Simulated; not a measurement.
An ordered 4-atom cell of Ga2AsP on the zincblende lattice (R3m), relaxed with r2SCAN: 6 runs, each a construction of maximally localised Wannier functions. It is trigonal, R3m (No. 160); conventional cell a = 3.930 Å, c = 19.260 Å, 21.47 Å³ an atom. P has 4 Ga at 2.36–2.39 Å; As has 4 Ga at 2.42–2.45 Å; Ga has 3 P at 2.39 Å and 1 As at 2.45 Å; Ga has 1 P at 2.36 Å and 3 As at 2.42 Å. Computed, not measured; no magnetism was allowed, and whether the structure is a known phase isn't checked.

```xyz
4
Lattice="1.9649 1.1345 6.4200 -1.9649 1.1345 6.4200 0.0000 -2.2689 6.4200" Properties=species:S:1:pos:R:3 pbc="T T T"
P     0.0000    0.0000   -0.0010
As    0.0000    0.0000    9.6323
Ga    0.0000    0.0000   12.0834
Ga    0.0000    0.0000    2.3601
```

Windows count from the top of the filled bands; a dash means that no such window was set (without an outer window there is no disentanglement).

| functional | SCF mesh | trial orbitals | functions | mesh | window (eV) | frozen (eV) | Ω total (Å²) | Ω invariant (Å²) | largest spread (Å²) | least projectability |
| --- | --- | --- | --- | --- | --- | --- | --- | --- | --- | --- |
| PBE | 6×6×6 | P s, P p, As s, As p | 8 | 6×6×6 | – | – | 16.83 | 15.73 | 2.32 | 0.71 |
| PBE | 6×6×6 | P s, P p, As s, As p | 8 | 4×4×4 | – | – | 15.20 | 14.01 | 2.18 | 0.72 |
| PBE | 6×6×6 | P s, P p, As s, As p | 8 | 8×8×8 | – | – | 17.58 | 16.55 | 2.37 | 0.71 |
| r2SCAN | 6×6×6 | P p, As p | 6 | 6×6×6 | – | – | 19.66 | 18.58 | 3.57 | 0.53 |

**Question.** Estimate from these rows what the further settings give.
```csv
functional,SCF mesh,trial orbitals,functions,mesh,window (eV),frozen (eV)
PBE,6×6×6,"P p, As p",6,6×6×6,–,–
r2SCAN,6×6×6,"P s, P p, As s, As p",8,6×6×6,–,–
```

**Answer.**
```json
{"functional": "PBE", "SCF mesh": "6×6×6", "trial orbitals": "P p, As p", "functions": "6", "mesh": "6×6×6", "window (eV)": "–", "frozen (eV)": "–", "Ω total (Å²)": "20.26", "Ω invariant (Å²)": "19.11", "largest spread (Å²)": "3.71", "least projectability": "0.52"}
{"functional": "r2SCAN", "SCF mesh": "6×6×6", "trial orbitals": "P s, P p, As s, As p", "functions": "8", "mesh": "6×6×6", "window (eV)": "–", "frozen (eV)": "–", "Ω total (Å²)": "16.31", "Ω invariant (Å²)": "15.23", "largest spread (Å²)": "2.23", "least projectability": "0.73"}
```

For P s, P p, As s, As p with PBE the spread goes 15.20 Å² (4×4×4), 16.83 Å² (6×6×6), 17.58 Å² (8×8×8): finite differences on a coarse mesh understate it.

The runs are scalar-relativistic, without spin-orbit coupling.

Time and hardware: 6 timed runs behind this (inputs of 4 atoms) needed 10 to 22 s of wall time each (median 15 s), on 4 threads of Arm Neoverse N1. Launch command: `dft run input.yaml --threads 4 --pin off --max-ram 3686MiB --backend cpu --events-out ev --progress --plain --runs-dir out`. The hosts were shared with other jobs. The program was a development build.
